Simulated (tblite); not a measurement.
## BaO: one setting at a time in tblite

Simulated with tblite 0.8.0. This is a test of settings. The cell was built from a prototype and was relaxed with r2SCAN in plane waves (unnamed code). Not every such cell is a known phase. All runs are without spin polarisation.

Space group P6_3/mmc (No. 194), hexagonal; a = 4.538 Å, c = 5.577 Å in the conventional setting, 24.87 Å³ an atom. Around Ba lie 5 O at 2.62–2.79 Å; around O lie 5 Ba at 2.62–2.79 Å.

The base run uses GFN2-xTB on a cluster of 72 atoms.

```python
import json
from ase import Atoms
from ase.build import make_supercell
from ase.units import Bohr, GPa, Hartree
from tblite.interface import Calculator

atoms = Atoms(['Ba', 'Ba', 'O', 'O'],
              cell=[[4.538473, 0.0, -0.0], [-2.269237, 3.930433, -0.0], [-0.0, -0.0, 5.577338]],
              scaled_positions=[[0.333333, 0.666667, -0.06241], [0.666667, 0.333333, 0.43759], [0.333333, 0.666667, 0.43741], [0.666667, 0.333333, 0.93741]],
              pbc=True)
cluster = make_supercell(atoms, [[3, 0, 0], [0, 3, 0], [0, 0, 2]])
calc = Calculator('GFN2-xTB', cluster.numbers, cluster.positions / Bohr, lattice=cluster.cell[:] / Bohr, periodic=cluster.pbc)
calc.set('temperature', 0.02 / Hartree)
calc.set('max-iter', 150)
res = calc.singlepoint()
levels = res.get('orbital-energies') * Hartree
nv = round(res.get('orbital-occupations').sum() / 2)
cells = len(cluster) // len(atoms)
out = {'energy_per_cell': res.get('energy') * Hartree / cells, 'homo': levels[nv - 1], 'lumo': levels[nv],
       'stress': (-res.get('virial') * Hartree / cluster.get_volume() / GPa).tolist(), 'charges': res.get('charges')[:len(atoms)].tolist(), 'electrons': 2 * nv / cells}
json.dump(out, open('results.json', 'w'))
for key, value in out.items():
    print(key, value)
```

Command: `python run.py`. It took 9.4 s on 1 thread of Arm Neoverse V1, with other jobs on the host, peak memory 0.12 GiB.

It converged with a gap of 0.04 eV and a pressure of -11.04 GPa (positive in compression). xTB was fitted to molecules, so gaps, charges and pressures of solids can be far off.

Each further run moved one setting: mixer-damping (damping of the charge mixer); accuracy (scale of the thresholds); temperature (electronic temperature in eV); max-iter (limit on cycles); cluster (size of the cluster in conventional cells). Changes are from the base run, which isn't itself converged in every setting; energies of another Hamiltonian, functional, basis or charge aren't compared, and those at a high electronic temperature are mostly its entropy term.

```json
{"setting": "mixer-damping = 0.1", "how it ended": "converged", "gap change (eV)": "0.00", "energy change (meV/atom)": "0.0", "pressure change (GPa)": "0.00", "time (s)": "9.1"}
{"setting": "accuracy = 0.01", "how it ended": "converged", "gap change (eV)": "0.00", "energy change (meV/atom)": "0.0", "pressure change (GPa)": "0.00", "time (s)": "14"}
{"setting": "temperature = 0.1", "how it ended": "converged", "gap change (eV)": "0.00", "energy change (meV/atom)": "-5.6", "pressure change (GPa)": "0.01", "time (s)": "9.5"}
{"setting": "max-iter = 2 (poor on purpose)", "how it ended": "not converged", "gap change (eV)": "–", "energy change (meV/atom)": "–", "pressure change (GPa)": "–", "time (s)": "6.2"}
{"setting": "cluster = 1x1x1 (poor on purpose)", "how it ended": "converged", "gap change (eV)": "0.06", "energy change (meV/atom)": "1224.7", "pressure change (GPa)": "4.27", "time (s)": "1.1"}
```

mixer-damping = 0.1 changes nothing that matters here. accuracy = 0.01 changes nothing that matters here. With max-iter = 2 the cycle ended unconverged.

The end of the log, shortened, for max-iter = 2:

```
------------------------------------------------------------
  cycle        total energy    energy error   density error
------------------------------------------------------------
      1     -135.9746622085  -1.3604556E+02   5.5549484E-01
      2     -147.1844043567  -1.1209742E+01   3.7477778E-01
------------------------------------------------------------
 total:                                   5.462 sec
tblite.exceptions.TBLiteRuntimeError: SCF not converged in 2 cycles
```

Spin-orbit coupling is left out.
